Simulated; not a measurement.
## TaGe4Pt: a bulk modulus from differences

It was reached by relaxing an invented guess, and it needn't be the stable form of this composition.

These are results of DFT PBE, scalar-relativistic, plane waves, PAW, not measurements. The final run on the 6-atom cell used 420 eV, a Γ-centred 10×10×6 mesh, 0.10 eV smearing and no spin polarisation.

```xyz
6
Lattice="4.7644 -1.5674 0.0000 4.7644 1.5674 0.0000 -3.8620 0.0000 7.1177" Properties=species:S:1:pos:R:3 pbc="T T T"
Ta    0.6421    0.0000    1.3721
Ge    3.2766    0.0000    0.8344
Ge   -0.6098    0.0000    3.8048
Ge    6.4508    0.0000    3.3440
Ge    2.2990    0.0000    6.3441
Pt    4.9417    0.0000    5.6537
```

The cell was set to several volumes, with shape and atoms relaxed at each where symmetry leaves them free. Pressure is positive in compression, and energies count from the lowest row. No row has a gap on its mesh.

| row | V (Å³/atom) | P (GPa) | ΔE (meV/atom) |
| --- | --- | --- | --- |
| 1 | 15.591 | 19.86 | 115.9 |
| 2 | 16.123 | ? | ? |
| 3 | 16.654 | 8.20 | 25.3 |
| 4 | 17.186 | 3.71 | 5.8 |
| 5 | 17.717 | 0.00 | 0.0 |
| 6 | 18.249 | -3.06 | 5.5 |

Task: Find B = −V·ΔP/ΔV from rows 4 and 6 and from rows 1 and 3, and from the two its slope B′ and its value B0 at zero pressure.

Result: Rows 4 and 6 give −(17.186 + 18.249)/2 × (-3.06 − (3.71))/(18.249 − 17.186) = 112.8 GPa at a mean pressure of 0.32 GPa. Rows 1 and 3 give −(15.591 + 16.654)/2 × (8.20 − (19.86))/(16.654 − 15.591) = 176.8 GPa at a mean pressure of 14.03 GPa. So B′ = (176.8 − 112.8)/(14.03 − (0.32)) = 4.67 and B0 = 112.8 − 4.67 × (0.32) = 111.3 GPa. A third-order Birch–Murnaghan fit to all the energies gives B0 = 113.9 GPa and B′ = 4.9.

Task: Estimate the pressure and energy of row 2.

Result: From row 5, V0 = 17.717 × (1 + (0.00)/111.3) = 17.717 Å³/atom. Murnaghan's form P = (B0/B′)·[(V0/V)^B′ − 1] gives (111.3/4.67) × [(17.717/16.123)^4.67 − 1] = 13.18 GPa; the computed pressure is 13.53 GPa, so the estimate is off by -0.35 GPa. The work of compression from row 3, with the mean of the two pressures, gives ΔE = 25.3 + (13.18 + 8.20)/2 × (16.654 − 16.123)/160.2 × 1000 = 60.7 meV/atom (1 eV/Å³ = 160.2 GPa); the computed value is 60.9 meV/atom.

These runs have no spin–orbit coupling, which can matter for Pt and Ta. All volumes keep the k mesh of the relaxed cell. A later test with randomly moved atoms came back to the same energy, though modes that don't fit the test's cell weren't probed.

Wall times with 6 atoms in the input, where recorded: PBE fixed-volume relaxation (5 runs), 5.5 to 11 min each; PBE cell relaxation (2 runs), 62 s to 14 min each. They ran on one thread of Intel Xeon at 2.7 GHz. Launch command: `dft run input.yaml --threads 1 --pin off --max-ram 2560MiB --backend cpu --events-out ev --progress --plain --runs-dir out`. The times give a sense of scale, and aren't a controlled comparison. The hosts were shared with other jobs. The program was a development build.
